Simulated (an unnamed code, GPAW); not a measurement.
# Ag₂BrCl with PBE in single-zeta orbitals from a Python script

These are simulated results from GPAW 26.7.0, not measurements. The cell was built from a prototype and was relaxed with r2SCAN in plane waves (unnamed code). It may be hypothetical. All runs are without spin polarisation.

The symmetry is R-3m (No. 166, trigonal); a = 4.015 Å, c = 19.552 Å in the conventional setting, 22.75 Å³ an atom. Around Cl lie 6 Ag at 2.79 Å; around Br lie 6 Ag at 2.87 Å; around Ag lie 3 Cl at 2.79 Å and 3 Br at 2.87 Å.

The basis is minimal: single zeta, one radial function for each shell that the log's basis lists. It describes the filled bands fairly and the empty ones poorly.

The script, run.py:

```python
import json
from ase import Atoms
from gpaw import GPAW, PW, FermiDirac

atoms = Atoms(['Cl', 'Br', 'Ag', 'Ag'],
              cell=[[2.00768082, 1.15913506, 6.51735349], [-2.00768082, 1.15913506, 6.51735349], [0.0, -2.31827013, 6.51735349]],
              scaled_positions=[[1.0, 0.0, 0.0], [0.5, 0.5, 0.5], [0.253613264, 0.253613264, 0.253613264], [0.746386736, 0.746386736, 0.746386736]],
              pbc=True)
calc = GPAW(mode='lcao', basis='sz(dzp)', h=0.2, xc='PBE', kpts={'size': (6, 6, 6), 'gamma': True},
            occupations=FermiDirac(0.02), maxiter=100, legacy_gpaw=True, txt='gpaw.txt')
atoms.calc = calc
res = {'energy': atoms.get_potential_energy(force_consistent=True)}
res['electrons'] = calc.get_number_of_electrons()
res['k'] = calc.get_ibz_k_points().tolist()
res['levels'] = [calc.get_eigenvalues(kpt=i).tolist() for i in range(len(res['k']))]
points = [[0.0, 0.0, 0.0], [0.5, 0.5, 0.5], [0.812245, 0.187755, 0.5], [0.5, -0.187755, 0.187755], [0.5, 0.0, 0.0], [0.343877, -0.343877, 0.0], [0.656123, 0.0, 0.343877], [0.5, 0.0, 0.5]]
bands = calc.fixed_density(kpts=points, symmetry='off', txt='bands.txt')
res['points'] = [bands.get_eigenvalues(kpt=i).tolist() for i in range(len(points))]
json.dump(res, open('results.json', 'w'))
print('free energy (eV):', round(res['energy'], 5))
```

Command: `python run.py`.

The log gpaw.txt, trimmed of paths, versions and times, then the last line on the terminal. An iter line gives the energy in eV and the logarithms of the changes of orbitals (plane waves alone) and density (c: converged):

```
___ ___ ___ _ _ _
 |   |   |_  | | | |

 | | | | | . | | | |

 |__ |  _|___|_____|  26.7.0
 |___|_|

Input parameters:
  basis: sz(dzp)
  h: 0.2
  kpts: {gamma: True,
         size: (6, 6, 6)}
  maxiter: 100
  mode: lcao
  occupations: {fixmagmom: False,
                name: fermi-dirac,
                width: 0.02}
  xc: PBE

System changes: positions, numbers, cell, pbc, initial_charges, initial_magmoms

Initialize ...

species:
  Cl:
    name:    Chlorine
    Z:       17.0
    valence: 7
    core:    10
    charge:  0.0  # [|e|]
    compensation charges:
      type: gauss
      rc: 0.25  # [Å]
      lmax: 2
    cutoffs:
      filter: 1.40  # [Å]
      core: 1.49  # [Å]
    projectors
    | kind |    occ | energy [eV] | rcut [Å] |

    |------|--------|-------------|----------|

    |   3s |  2.000 |     -20.689 |    0.794 |

    |   3p |  5.000 |      -8.594 |    0.794 |

    |    s |        |       6.523 |    0.794 |

    |    p |        |      18.617 |    0.794 |

    |    d |        |       0.000 |    0.794 |

    LCAO basis set for Cl:
      Name: sz(dzp)
      Number of radial functions: 2
      Number of spherical harmonics: 4
        l=0, rc=5.1719 Bohr: 3s-sz confined orbital
        l=1, rc=6.2656 Bohr: 3p-sz confined orbital
      Number of RI-basis functions 0

  Br:
    name:    Bromine
    Z:       35.0
    valence: 7
    core:    28
    charge:  0.0  # [|e|]
    compensation charges:
      type: gauss
      rc: 0.35  # [Å]
      lmax: 2
    cutoffs:
      filter: 1.98  # [Å]
      core: 2.38  # [Å]
    projectors
    | kind |    occ | energy [eV] | rcut [Å] |

    |------|--------|-------------|----------|

    |   4s |  2.000 |     -20.121 |    1.111 |

    |   4p |  5.000 |      -7.861 |    1.111 |

    |    s |        |       7.091 |    1.111 |

    |    p |        |      19.351 |    1.111 |

    |    d |        |       0.000 |    1.111 |

    LCAO basis set for Br:
      Name: sz(dzp)
      Number of radial functions: 2
      Number of spherical harmonics: 4
        l=0, rc=5.3594 Bohr: 4s-sz confined orbital
        l=1, rc=6.8125 Bohr: 4p-sz confined orbital
      Number of RI-basis functions 0

  Ag:
    name:    Silver
    Z:       47.0
    valence: 17
    core:    30
    charge:  0.0  # [|e|]
    compensation charges:
      type: gauss
      rc: 0.40  # [Å]
      lmax: 2
    cutoffs:
      filter: 2.35  # [Å]
      core: 2.19  # [Å]
    projectors
    | kind |    occ | energy [eV] | rcut [Å] |

    |------|--------|-------------|----------|

    |   5s |  1.000 |      -4.401 |    1.286 |

    |   4p |  6.000 |     -58.577 |    1.328 |

    |   5p |  0.000 |      -0.738 |    1.328 |

    |   4d | 10.000 |      -7.446 |    1.180 |

    |    s |        |      22.811 |    1.286 |

    |    d |        |      19.766 |    1.180 |

    LCAO basis set for Ag:
      Name: sz(dzp)
      Number of radial functions: 4
      Number of spherical harmonics: 12
        l=0, rc=9.2812 Bohr: 5s-sz confined orbital
        l=1, rc=3.3750 Bohr: 4p-sz confined orbital
        l=1, rc=14.2344 Bohr: 5p-sz confined orbital
        l=2, rc=5.4531 Bohr: 4d-sz confined orbital
      Number of RI-basis functions 0

Reference energy: -372652.849832  # eV

Spin-paired calculation

Convergence criteria:
 Maximum [total energy] change in last 3 cyles: 0.0005 eV / valence electron
 Maximum integral of absolute [dens]ity change: 0.0001 electrons / valence electron
 Maximum integral of absolute [eigenst]ate change: 4e-08 eV^2 / valence electron
 Maximum number of scf [iter]ations: 100
 (Square brackets indicate name in SCF output, whereas a 'c' in
 the SCF output indicates the quantity has converged.)

Symmetries present (total): 4

  ( 1  0  0)  ( 0  1  0)  ( 0 -1  0)  (-1  0  0)
  ( 0  1  0)  ( 1  0  0)  (-1  0  0)  ( 0 -1  0)
  ( 0  0  1)  ( 0  0  1)  ( 0  0 -1)  ( 0  0 -1)

216 k-points: 6 x 6 x 6 Monkhorst-Pack grid + [1/12,1/12,1/12]
68 k-points in the irreducible part of the Brillouin zone
       k-points in crystal coordinates                weights
   0:     0.00000000    0.00000000    0.00000000          1/216
   1:     0.00000000    0.00000000    0.16666667          2/216
   2:     0.00000000    0.00000000    0.33333333          2/216
   3:     0.00000000    0.00000000    0.50000000          1/216
   4:     0.16666667   -0.16666667    0.00000000          2/216
   5:     0.16666667   -0.16666667    0.16666667          4/216
   6:     0.16666667   -0.16666667    0.33333333          4/216
   7:     0.16666667   -0.16666667    0.50000000          2/216
   8:     0.16666667    0.00000000   -0.33333333          4/216
   9:     0.16666667    0.00000000   -0.16666667          4/216
          ...
  67:     0.50000000    0.50000000    0.50000000          1/216

Wave functions: LCAO
  Diagonalizer: Serial LAPACK
  Atomic Correction: dense with blas
  Data-type: complex

Occupation numbers: Fermi-Dirac:
  width: 0.0200  # eV

Eigensolver
   LCAO using direct dense diagonalizer

Densities:
  Coarse grid: 16*16*16 grid
  Fine grid: 32*32*32 grid
  Total Charge: 0.000000

Density mixing:
  Method: separate
  Backend: msr1
  Linear mixing parameter: 0.05
  old densities: 10
  Width of damping distribution: 1.1
  Damping of long wavelength oscillations: 20

Hamiltonian:
  XC and Coulomb potentials evaluated on a 32*32*32 grid
  Using the PBE Exchange-Correlation functional
  Interpolation: tri-quintic (5. degree polynomial)
  Poisson solver: FastPoissonSolver using
    Stencil: 12*3+1=37 point O(h^6) finite-difference Laplacian
    FFT axes: [np.int64(0), np.int64(1), np.int64(2)]
    FST axes: []

XC parameters: PBE with 2 nearest neighbor stencil

Total number of cores used: 1

Number of atoms: 4
Number of atomic orbitals: 32
Number of bands in calculation: 32
Number of valence electrons: 48
Bands to converge: occupied
Positions:
   0 Cl     2.007681    1.159135    6.517353    ( 0.0000,  0.0000,  0.0000)
   1 Br     0.000000   -0.000000    9.776030    ( 0.0000,  0.0000,  0.0000)
   2 Ag    -0.000000   -0.000000    4.958662    ( 0.0000,  0.0000,  0.0000)
   3 Ag     0.000000   -0.000000   14.593399    ( 0.0000,  0.0000,  0.0000)

Unit cell:
           periodic     x           y           z      points  spacing
  1. axis:    yes    2.007681    1.159135    6.517353    16     0.2140
  2. axis:    yes   -2.007681    1.159135    6.517353    16     0.2140
  3. axis:    yes    0.000000   -2.318270    6.517353    16     0.2140

  Lengths:   6.917389   6.917389   6.917389
  Angles:   33.744266  33.744266  33.744266

Effective grid spacing dv^(1/3) = 0.2811

iter:   1    -4.631530        c
iter:   2    -4.610453        c -1.72
iter:   3    -4.515232        c -1.75
iter:   4    -4.514506        c -2.37
iter:   5    -4.514221c       c -2.74
iter:   6    -4.514216c       c -4.01c

Converged after 6 iterations.

Energy contributions relative to reference atoms: (reference = -372652.849832)

Kinetic:        +50.935346
Potential:      -46.061715
External:        +0.000000
XC:             -15.158953
Entropy (-ST):   -0.000001
Local:           +5.771106
SIC:             +0.000000
--------------------------
Free energy:     -4.514216
Extrapolated:    -4.514216

Showing only first 2 kpts
 Kpt  Band  Eigenvalues  Occupancy
  0    22      4.51628    1.99992
  0    23      4.51821    1.99991
  0    24      4.89355    0.00031
  0    25      8.83766    0.00000

  1    22      3.77097    2.00000
  1    23      4.32796    2.00000
  1    24      6.09868    0.00000
  1    25      9.71490    0.00000

Fermi level: 4.71801

Gap: 0.375 eV
Transition (v -> c):
  (s=0, k=0, n=23, [0.00, 0.00, 0.00]) -> (s=0, k=0, n=24, [0.00, 0.00, 0.00])
No difference between direct/indirect transitions

free energy (eV): -4.51422
```

The gap in the log is over the mesh alone; results.json adds the listed points. PBE in single-zeta orbitals gives a gap of 0.38 eV. On the same cell, plane-wave PBE (unnamed code, 8×8×8 k points and the special points) gives a gap of 0.74 eV and r2SCAN a gap of 1.32 eV; on shared hosts these took about 8.2 and 22 core-seconds on the 4-atom cell. Semilocal gaps usually lie below measured ones.

Spin-orbit coupling is left out.
